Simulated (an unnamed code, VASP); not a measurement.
## H7C24F in two plane-wave programs

One calculation is typed for both programs; each brings its own data sets. How far apart do they land? Of the first pair: The structure shown is the start of the unnamed-code relaxation below; VASP solves that cell, so the two are compared at the walk's first step.

Main program and level: unnamed code; plane waves, with VASP 6.6.1 beside it; PBE.

**1. Set-up**

The cell holds 32 atoms: 1 F, 7 H and 24 C. Its edges and angles: a = 5.044 Å, b = 5.044 Å, c = 21.024 Å, α = 90.0°, β = 90.0°, γ = 60.0°. It derives from C. As first built, before any earlier steps moved the atoms or strained the cell (in the runner's words): kind terminated face; group F; share_of_top_atoms 0.25; rest H; oxygen_in_back_bonds 0; lower_face H. Vacuum lies along c.

**2. The unnamed code: relaxation, PBE**

The unnamed code runs on its default PAW (the set named soft_2) files.

The two programs are compared at the cell with which this relaxation starts, whose forces are those of its first step.

Contents of input.yaml:

```yaml
crystal:
  lattice:
    - [5.044499777, 0.0, 0.0]
    - [2.5222498885, 4.3686649563, 0.0]
    - [0.0, 0.0, 21.0236689229]
  atoms:
    - { symbol: F, position: [0.0, 0.0, 0.667041941] }
    - { symbol: H, position: [0.5, 0.0, 0.654674927] }
    - { symbol: H, position: [0.0, 0.5, 0.654674927] }
    - { symbol: H, position: [0.5, 0.5, 0.654674927] }
    - { symbol: C, position: [0.0, 0.0, 0.606158182] }
    - { symbol: C, position: [0.5, 0.0, 0.606158182] }
    - { symbol: C, position: [0.0, 0.5, 0.606158182] }
    - { symbol: C, position: [0.5, 0.5, 0.606158182] }
    - { symbol: C, position: [0.833333333, 0.333333333, 0.581669016] }
    - { symbol: C, position: [0.333333333, 0.333333333, 0.581669016] }
    - { symbol: C, position: [0.833333333, 0.833333333, 0.581669016] }
    - { symbol: C, position: [0.333333333, 0.833333333, 0.581669016] }
    - { symbol: C, position: [0.833333333, 0.333333333, 0.50820152] }
    - { symbol: C, position: [0.333333333, 0.333333333, 0.50820152] }
    - { symbol: C, position: [0.833333333, 0.833333333, 0.50820152] }
    - { symbol: C, position: [0.333333333, 0.833333333, 0.50820152] }
    - { symbol: C, position: [0.166666667, 0.166666667, 0.483712355] }
    - { symbol: C, position: [0.666666667, 0.166666667, 0.483712355] }
    - { symbol: C, position: [0.166666667, 0.666666667, 0.483712355] }
    - { symbol: C, position: [0.666666667, 0.666666667, 0.483712355] }
    - { symbol: C, position: [0.166666667, 0.166666667, 0.410244859] }
    - { symbol: C, position: [0.666666667, 0.166666667, 0.410244859] }
    - { symbol: C, position: [0.166666667, 0.666666667, 0.410244859] }
    - { symbol: C, position: [0.666666667, 0.666666667, 0.410244859] }
    - { symbol: C, position: [0.0, 0.0, 0.385755694] }
    - { symbol: C, position: [0.5, 0.0, 0.385755694] }
    - { symbol: C, position: [0.0, 0.5, 0.385755694] }
    - { symbol: C, position: [0.5, 0.5, 0.385755694] }
    - { symbol: H, position: [0.0, 0.0, 0.332958059] }
    - { symbol: H, position: [0.5, 0.0, 0.332958059] }
    - { symbol: H, position: [0.0, 0.5, 0.332958059] }
    - { symbol: H, position: [0.5, 0.5, 0.332958059] }
kpoints:
  mp_grid: { grid: [6, 6, 1] }
scf:
  occupations: { method: fermi_dirac, width: 0.02 }
  n_extra_bands: 23
hamiltonian:
  xc: pbe
  pseudopotentials: { kind: paw }
output:
  forces: true
  write_potential: true
  volumetric_format: []
efield:
  axis: 3
  dipole_correction: true
relax:
  f_tol: 0.03
  max_steps: 70
  constraints: [{ sites: [20, 21, 22, 23, 24, 25, 26, 27, 28, 29, 30, 31] }]
```

On the command line:

```sh
$ dft run input.yaml --threads 4 --pin off --max-ram 11264MiB --backend cpu --events-out ev --progress --plain --runs-dir out
```

Numbers of over 12 decimals in the logs are rounded to 6 here.

The program printed:

```text
scf.n_extra_bands = 23 over 55 filled bands (N_el = 110.0): the run solves 78 bands
Engine: dft, aarch64-unknown-linux-gnu
Pseudopotentials: kind: paw
Pseudopotential: F, paw, valence charge 7, recommended cutoff 420 eV (normal), F.paw
Pseudopotential: H, paw, valence charge 1, recommended cutoff 420 eV (normal), H.paw
Pseudopotential: C, paw, valence charge 4, recommended cutoff 420 eV (normal), C.paw
Functional definition: PBE
  parameter kappa = 0.804
  parameter beta = 0.066725
  exchange = pbe_x(kappa = kappa, mu = beta*pi^2/3)
  correlation = pbe_c(beta = beta)
Crystal: 32 atoms, lattice volume = 463.314 Å³
Basis set: ecut = 420 eV, 9137 PW (Γ), exchange–correlation on 72×72×288 points (8 copies of the dense FFT grid, shifted against one another)
Bands: 78, of which v1, the nominal top of the filled ones, is band 55 counted from 1 (54 counted from 0)
Symmetry: 6 space group operations
Space group: P3m1 (ITA 156), of the structure as read, at distance tolerance 7.7e-5 Å
k-points: 7 of 36 (time reversal used)
Non-local potential: F, projectors of the file, l = 0: 2, l = 1: 2, l = 2: 1
Non-local potential: H, projectors of the file, l = 0: 2, l = 1: 1
Non-local potential: C, projectors of the file, l = 0: 2, l = 1: 2, l = 2: 1
PAW form: soft (Blöchl's): semilocal exchange-correlation on the pseudo side does not see the compensation charge
PAW one-centre angular grid: F, 110 points (default); XC on 64 Gauss nodes
PAW one-centre angular grid: H, 110 points (default); XC on 64 Gauss nodes
PAW one-centre angular grid: C, 110 points (default); XC on 64 Gauss nodes
Initial density: superposition of atomic densities (neutral atoms: chi_scale 0, normalization atom), corrected by the library's trained network
Initial wavefunctions: pseudopotential atomic-orbital guess
Functional: x = pbe(κ = 0.804, μ = 0.219515), c = pbe(β = 0.066725)
SCF iter   1: F=—  HF=-6939.944091 eV  |F-HF|=—  |Δ(HF+E_count)|=         —  Δρ=3.27e-3  dr2=1.78e-1  ethr=1.77e-3  p=0.028 e·Å  D=1.09e-2 V/Å  ΔV_dip=-0.23 eV  dr2_dipole=4.41e-2  V_vac-E_F(+/−)=2.73/2.96 eV  ⟨swp⟩=15.3  Hψ=4532  notcnv=0  defer=47
efield: sawtooth ramp at fractional position 0.9500 (placed from the atoms, in the widest stretch of the axis that holds none; the zero of the levels goes with the place), width 0.1000; the density the first Hamiltonian is built on has a dipole p = 0.028 e·Å; the dipole correction subtracts the counter field D = 1.09e-2 V/Å, which shifts the + side's vacuum level by -0.23 eV against the − side's; the planar-averaged density in the ramp window peaks in size at 1.3e-4 e/Å³
preconditioner: auto → Resta (q_TF=auto, 2.147 Å⁻¹)  ε∞=2.3  [insulator: Δε(μ)=3.432 eV  Ē_g=15.657 eV  σ=0.020 eV  W_gap=1.00  n_scr=80 (ndim 8)  ℏωp=18.1 eV  f_vac=0.574  D(μ)=0.00/eV (n_scr^D=0)  ε∞_Penn≈2.3  vacuum switching on, ρ_ref=1.8e-2 e/Å³]
SCF iter   2: F=—  HF=-6939.910041 eV  |F-HF|=—  |Δ(HF+E_count)|=   3.40e-2  Δρ=2.40e-3  dr2=2.26e-2  ethr=1.62e-4  p=-0.086 e·Å  D=-3.35e-2 V/Å  ΔV_dip=0.70 eV  dr2_dipole=1.16e-3  V_vac-E_F(+/−)=3.14/2.44 eV  ⟨swp⟩=3.4  Hψ=932  notcnv=0  defer=122
SCF iter   3: F=—  HF=-6939.909453 eV  |F-HF|=—  |Δ(HF+E_count)|=   5.89e-4  Δρ=1.15e-3  dr2=5.00e-3  ethr=2.05e-5  p=-0.072 e·Å  D=-2.83e-2 V/Å  ΔV_dip=0.59 eV  dr2_dipole=1.47e-4  V_vac-E_F(+/−)=2.97/2.38 eV  ⟨swp⟩=3.3  Hψ=751  notcnv=0  defer=122
SCF iter   4: F=—  HF=-6939.910264 eV  |F-HF|=—  |Δ(HF+E_count)|=   8.11e-4  Δρ=2.11e-4  dr2=2.57e-4  ethr=4.55e-6  p=-0.085 e·Å  D=-3.31e-2 V/Å  ΔV_dip=0.70 eV  dr2_dipole=1.17e-5  V_vac-E_F(+/−)=2.92/2.22 eV  ⟨swp⟩=4.4  Hψ=953  notcnv=0  defer=122
SCF iter   5: F=—  HF=-6939.910255 eV  |F-HF|=—  |Δ(HF+E_count)|=   8.57e-6  Δρ=8.40e-5  dr2=2.74e-5  ethr=2.33e-7  p=-0.083 e·Å  D=-3.26e-2 V/Å  ΔV_dip=0.69 eV  dr2_dipole=9.95e-7  V_vac-E_F(+/−)=2.90/2.22 eV  ⟨swp⟩=2.1  Hψ=881  notcnv=0  defer=122
SCF iter   6: F=-6939.910270 eV  HF=-6939.910271 eV  |F-HF|=1.24e-6  |Δ(HF+E_count)|=   1.56e-5  Δρ=3.81e-5  dr2=4.29e-6  ethr=2.05e-8  p=-0.084 e·Å  D=-3.27e-2 V/Å  ΔV_dip=0.69 eV  dr2_dipole=2.90e-8  V_vac-E_F(+/−)=2.91/2.22 eV  ⟨swp⟩=12.0  Hψ=5228  notcnv=0
SCF 1 converged in 6 iterations: F = -6939.910270 eV  dr2 = 4.29e-6
  greatest PAW one-centre occupation: 0.933 electrons in one spin orbital (limit 2), on the F atom at site 0 (counted from 0), in its partial waves of l = 0
relax step   1: F+E_penalty+E_count = -6939.91026964 eV  Δ(F+E_penalty+E_count) = +0.000e0 eV  max|allowed force component| = 5.623e0 eV/Å  Δτ_max = 0.0000 Å  (6 SCF iters, dr2 threshold 2.25e-5 eV, accepted)
Initial density: handed on by an earlier stage of this run
Initial wavefunctions: those handed on with the density
iter 1 solved again at ethr=1.10e-4 eV; its pass at ethr=3.10e-3 eV (dr2=1.21e-1 eV) is discarded
[...]
SCF converged after 5 iterations
Free energy (F): -6940.633757 eV
Harris-Foulkes:  -6940.633757 eV  (|F-HF|=2.38e-9)
Internal energy: -6940.633757 eV  (E = F + TS)
E sigma→0 (E₀):  -6940.633757 eV
Fermi energy:    2.582896 eV
Dipole field:    D = -0.063559 V/Å  (p = -0.162737 e·Å, saw-weighted, corrected)
Work function:   Φ+ = 3.5755 eV   Φ− = 2.2394 eV
Levels:          The Fermi level and band energies are counted from a zero that moves with the ramp; work functions are not
--- Per-component energies (eV) ---
  E_band       = -809.786019
  E_kinetic    = 2510.986347
  E_local      = -78607.053623  (includes V_loc(G=0)·N_el)
  E_nonlocal   = 725.728470
  E_hartree    = 38210.816876
  E_xc         = -1309.455841
  E_vxc        = -1631.272315  (∫ρ·V_xc dr)
  E_paw        = -2585.645256  (= ΣΔE_a)
  E_vpaw       = -230.655855  (= ΣTr[D̂ρ^β])
  E_aug_tail   = -0.007178  (compensation charges beyond the density's cutoff)
  E_efield     = 0.005172  (sawtooth field / dipole correction)
  E_vefield    = 0.845265  (∫n·V_field dr)
  E_ewald      = 34113.991276
  E_smearing   = -0.000000  (= −TS)
  E_closure    = -0.000000  (closes the sum)
  Σ components = -6940.633757   (vs F -6940.633757, Δ=0.00e0)
--- Forces (eV/Å), atoms counted from 1 ---
  atom   1  F     -0.00000000     0.00000000     0.00039200
  atom   2  H      0.00000000     0.00039423    -0.00014126
  atom   3  H      0.00034142    -0.00019712    -0.00014126
  atom   4  H     -0.00034142    -0.00019712    -0.00014126
  atom   5  C     -0.00000000    -0.00000000    -0.00098300
  atom   6  C      0.00000000    -0.00000009    -0.00031914
  atom   7  C     -0.00000008     0.00000005    -0.00031914
  atom   8  C      0.00000008     0.00000005    -0.00031914
  atom   9  C      0.00000000     0.00007998     0.00028891
  atom  10  C     -0.00000000     0.00000000    -0.00023286
  atom  11  C     -0.00006926    -0.00003999     0.00028891
  atom  12  C      0.00006926    -0.00003999     0.00028891
  atom  13  C      0.00000000    -0.00084431    -0.00033116
  atom  14  C      0.00000000    -0.00000000     0.00022986
  atom  15  C      0.00073119     0.00042215    -0.00033116
  atom  16  C     -0.00073119     0.00042215    -0.00033116
  atom  17  C      0.00013257     0.00007654    -0.00027948
  atom  18  C     -0.00013257     0.00007654    -0.00027948
  atom  19  C     -0.00000000    -0.00015307    -0.00027948
  atom  20  C      0.00000000     0.00000000     0.00137943
  atom  21  C     -0.00458568    -0.00264754    -0.89928983
  atom  22  C      0.00458568    -0.00264754    -0.89928983
  atom  23  C     -0.00000000     0.00529508    -0.89928983
  atom  24  C     -0.00000000    -0.00000000    -0.86014034
  atom  25  C      0.00000000     0.00000000     0.76952008
  atom  26  C      0.00000000     0.00186198     0.78024251
  atom  27  C      0.00161252    -0.00093099     0.78024251
  atom  28  C     -0.00161252    -0.00093099     0.78024251
  atom  29  H      0.00000000    -0.00000000     0.11144217
  atom  30  H      0.00000000    -0.00153671     0.11269981
  atom  31  H     -0.00133083     0.00076836     0.11269981
  atom  32  H      0.00133083     0.00076836     0.11269981
  max |Σ_I F_I| component: 2.18e-4 eV/Å
--- Band table (eV; the first three rows and the last of 7) ---
  k-point 0: bands = [... 51 lower, 0.0910, 0.0910, 1.1293, 1.1293, 4.0227, 5.1559, 5.5885, 6.3449, ... 19 higher]
  k-point 1: bands = [... 51 lower, -0.3583, -0.2148, 0.4201, 0.8721, 4.1893, 5.3314, 5.7791, 6.3628, ... 19 higher]
  k-point 2: bands = [... 51 lower, -1.1790, -0.9377, -0.4513, 0.2224, 4.6733, 5.7604, 6.2352, 6.3669, ... 19 higher]
  k-point 6: bands = [... 51 lower, -2.1377, -0.8880, -0.6473, -0.5711, 5.9605, 5.9631, 5.9636, 6.6868, ... 19 higher]
--- Relaxed structure (7 steps of the walk, 6 accepted, 0 SCFs on fresh bases) ---
  F+E_penalty+E_count = -6940.63375698 eV   max|allowed force component| = 1.379e-3 eV/Å
  atoms:
    - { symbol: F, position: [8.502589731660403e-19, 0, 0.672555] }
    - { symbol: H, position: [0.499680, 0.000640209, 0.658103] }
    - { symbol: H, position: [0.000640209, 0.499680, 0.658103] }
    - { symbol: H, position: [0.499680, 0.499680, 0.658103] }
    - { symbol: C, position: [-2.2894226761009055e-19, 0, 0.604674] }
    - { symbol: C, position: [0.499548, 0.000903317, 0.605701] }
    - { symbol: C, position: [0.000903317, 0.499548, 0.605701] }
    - { symbol: C, position: [0.499548, 0.499548, 0.605701] }
    - { symbol: C, position: [0.832806, 0.334389, 0.582198] }
    - { symbol: C, position: [0.333333, 0.333333, 0.582073] }
    - { symbol: C, position: [0.832806, 0.832806, 0.582198] }
    - { symbol: C, position: [0.334389, 0.832806, 0.582198] }
    - { symbol: C, position: [0.833545, 0.332910, 0.508259] }
    - { symbol: C, position: [0.333333, 0.333333, 0.508310] }
    - { symbol: C, position: [0.833545, 0.833545, 0.508259] }
    - { symbol: C, position: [0.332910, 0.833545, 0.508259] }
    - { symbol: C, position: [0.166726, 0.166726, 0.483760] }
    - { symbol: C, position: [0.666547, 0.166726, 0.483760] }
    - { symbol: C, position: [0.166726, 0.666547, 0.483760] }
    - { symbol: C, position: [0.666667, 0.666667, 0.483889] }
    - { symbol: C, position: [0.166667, 0.166667, 0.410245] }
    - { symbol: C, position: [0.666667, 0.166667, 0.410245] }
    - { symbol: C, position: [0.166667, 0.666667, 0.410245] }
    - { symbol: C, position: [0.666667, 0.666667, 0.410245] }
    - { symbol: C, position: [0.0, 0.0, 0.385756] }
    - { symbol: C, position: [0.5, 0.0, 0.385756] }
    - { symbol: C, position: [0.0, 0.5, 0.385756] }
    - { symbol: C, position: [0.5, 0.5, 0.385756] }
    - { symbol: H, position: [0.0, 0.0, 0.332958] }
    - { symbol: H, position: [0.5, 0.0, 0.332958] }
    - { symbol: H, position: [0.0, 0.5, 0.332958] }
    - { symbol: H, position: [0.5, 0.5, 0.332958] }
```

Run time: 47 s. Hardware: 4 threads of Arm Neoverse V1, shared host; peak memory 1.1 GiB.

The column dr2 measures how far the density is from self-consistency, as an energy; F and HF (Harris–Foulkes) agree once it is small.

**3. VASP: single point, PBE, start cell, pair 1**

The same cell, functional, mesh and smearing now go to VASP, with its own data sets.

Lines of VASP's logs that name or quote its potential files are left out.

Contents of INCAR:

```
SYSTEM = H7C24F
PREC = Accurate
ENCUT = 520
EDIFF = 1E-06
NELM = 120
ISMEAR = -1
SIGMA = 0.02
LREAL = Auto
ALGO = Normal
GGA = PE
NBANDS = 80
LORBIT = 11
LWAVE = .FALSE.
LCHARG = .FALSE.
ISIF = 2
LDIPOL = .TRUE.
IDIPOL = 3
DIPOL = 0.5 0.5 0.496
LVHAR = .TRUE.
LASPH = .TRUE.
GGA_COMPAT = .FALSE.
EFERMI = MIDGAP
NELMDL = -8
KPAR = 4
```

Contents of POSCAR:

```
H7C24F
1.0
    5.0444997770      0.0000000000      0.0000000000
    2.5222498885      4.3686649563      0.0000000000
    0.0000000000      0.0000000000     21.0236689229
F H C
1 7 24
Direct
    0.0000000000      0.0000000000      0.6670419446
    0.4999999854      0.0000000291      0.6546749309
    0.0000000291      0.4999999854      0.6546749309
    0.4999999854      0.4999999854      0.6546749309
    0.0000000000      0.0000000000      0.3329580591
    0.4999999854      0.0000000291      0.3329580591
    0.0000000291      0.4999999854      0.3329580591
    0.4999999854      0.4999999854      0.3329580591
    0.0000000000      0.0000000000      0.6061581852
    0.4999999854      0.0000000291      0.6061581852
    0.0000000291      0.4999999854      0.6061581852
    0.4999999854      0.4999999854      0.6061581852
    0.8333333188      0.3333333625      0.5816690248
    0.3333333333      0.3333333333      0.5816690248
    0.8333333188      0.8333333188      0.5816690248
    0.3333333625      0.8333333188      0.5816690248
    0.8333333188      0.3333333625      0.5082015437
    0.3333333333      0.3333333333      0.5082015437
    0.8333333188      0.8333333188      0.5082015437
    0.3333333625      0.8333333188      0.5082015437
    0.1666666812      0.1666666812      0.4837123357
    0.6666666375      0.1666666812      0.4837123357
    0.1666666812      0.6666666375      0.4837123357
    0.6666666667      0.6666666667      0.4837123357
    0.1666666812      0.1666666812      0.4102448546
    0.6666666375      0.1666666812      0.4102448546
    0.1666666812      0.6666666375      0.4102448546
    0.6666666667      0.6666666667      0.4102448546
    0.0000000000      0.0000000000      0.3857556942
    0.4999999854      0.0000000291      0.3857556942
    0.0000000291      0.4999999854      0.3857556942
    0.4999999854      0.4999999854      0.3857556942
```

Contents of KPOINTS:

```
Automatic mesh
0
Gamma
6 6 1
0 0 0
```

PAW data sets: F, H and C (PBE family, release 64).

On the command line:

```sh
$ mpirun -np 4 vasp_std
```

The program printed:

```text
[banner, memory and clock lines left out]
running    4 mpi-ranks, on    1 nodes
[...]
LDA part: xc-table for (Slater+PW92), standard interpolation
 POSCAR, INCAR and KPOINTS ok, starting setup
[...]
entering main loop
       N       E                     dE             d eps       ncg     rms          rms(c)
DAV:   1     0.792810451570E+03    0.79281E+03   -0.50112E+04  1120   0.119E+03
DAV:   2    -0.161369997514E+03   -0.95418E+03   -0.90156E+03  1552   0.290E+02
DAV:   3    -0.257787252113E+03   -0.96417E+02   -0.95627E+02  1368   0.921E+01
DAV:   4    -0.260345406373E+03   -0.25582E+01   -0.25506E+01  1504   0.175E+01
[...]
DAV:  27    -0.247494108409E+03   -0.40673E-05   -0.25999E-07   904   0.283E-03    0.216E-04
DAV:  28    -0.247494110119E+03   -0.17095E-05   -0.21632E-07   904   0.182E-03    0.742E-04
DAV:  29    -0.247494110579E+03   -0.46026E-06   -0.39975E-08   952   0.118E-03
   1 F= -.24749411E+03 E0= -.24749411E+03  d E =0.000000E+00
```

OUTCAR, selected parts (step 3):

```text
  Total        3.0334852      3.0334852     15.5404817     -0.0000000      0.0000000      0.0000000
  in kB       10.4900390     10.4900390     53.7402525     -0.0000000      0.0000000      0.0000000
  external PRESSURE =      24.9067768 kB  Pullay stress =       0.0000000 kB

 POSITION                                       TOTAL-FORCE (eV/Angst)
 -----------------------------------------------------------------------------------
      0.00000      0.00000     14.02367        -0.000000     -0.000000      6.186259
      2.52225      0.00000     13.76367        -0.000000     -0.000767      3.185946
      1.26113      2.18433     13.76367        -0.000664      0.000383      3.185946
      3.78337      2.18433     13.76367         0.000664      0.000383      3.185946
      0.00000      0.00000      7.00000        -0.000000     -0.000000      0.081221
      2.52225      0.00000      7.00000        -0.000000     -0.000993      0.083280
      1.26113      2.18433      7.00000        -0.000860      0.000497      0.083280
      3.78337      2.18433      7.00000         0.000860      0.000497      0.083280
      0.00000      0.00000     12.74367        -0.000000     -0.000000     -5.978376
      2.52225      0.00000     12.74367        -0.000000      0.159362     -3.588236
      1.26113      2.18433     12.74367         0.138011     -0.079681     -3.588236
      3.78337      2.18433     12.74367        -0.138011     -0.079681     -3.588236
      5.04450      1.45622     12.22882        -0.000000      0.322742      0.243994
      2.52225      1.45622     12.22882        -0.000000     -0.000000      0.481193
[...]
-----------------------------------------------------------------------------------
    total drift:                                0.000000      0.000000      0.093570

  FREE ENERGIE OF THE ION-ELECTRON SYSTEM (eV)
  ---------------------------------------------------
  free  energy   TOTEN  =      -247.4941105791 eV

  energy  without entropy=     -247.4941105791  energy(sigma->0) =     -247.49411058

[... 3 further parts left out ...]
[key lines of the parts left out:]
E-fermi :   1.6745
```

The gap is read on the k-mesh alone, so it is an upper bound where the band edges lie off the mesh.

**4. Comparison**

Known differences besides the potentials themselves: the cutoff is 420 eV in the unnamed code and 520 eV in VASP (PREC = Accurate, projectors in real space). Total energies have different zeros and are not compared.

Forces on 8 of the 32 atoms, those with the largest forces and the largest differences (eV/Å; atoms numbered as in POSCAR):

```
atom         unnamed x, y, z            VASP x, y, z
  F1     0.000, 0.000, 5.623     0.000, 0.000, 6.186
  H2    0.000, -0.001, 3.177    0.000, -0.001, 3.186
  H3    -0.001, 0.000, 3.177    -0.001, 0.000, 3.186
  H5     0.000, 0.000, 0.111     0.000, 0.000, 0.081
  C9    0.000, 0.000, -5.444    0.000, 0.000, -5.978
 C10    0.000, 0.157, -3.614    0.000, 0.159, -3.588
 C11   0.136, -0.078, -3.614   0.138, -0.080, -3.588
 C12  -0.136, -0.078, -3.614  -0.138, -0.080, -3.588
```

The forces differ by 80 meV/Å r.m.s., which is 6.4 % of the r.m.s. force of 1.249 eV/Å (both taken over all components). Where the cell holds vacuum, a pressure given here is an average over it and none of the material.

**5. The unnamed code: relaxation, PBE**

This run makes the geometry at which the two programs are then compared.

The structure compared here is the end of the unnamed-code relaxation.

This is the run of step 2 again, met here at its other cell.

(Continued in part 2 of 2.)

[Lines on the potential files, build, host, timing and source positions are cut from VASP's logs without a mark.]

[Logs are printed without paths, hosts, clocks, repeated set-up lines and the standing remarks that a program may print on its own settings, such as how far it seeks lower states.]

[Hosts, paths, dates, database ids (printed as entryN), source tags and the programs' standing remarks are cut or masked in the printed files.]

[VASP runs that did not converge can be left out without a line of their own.]
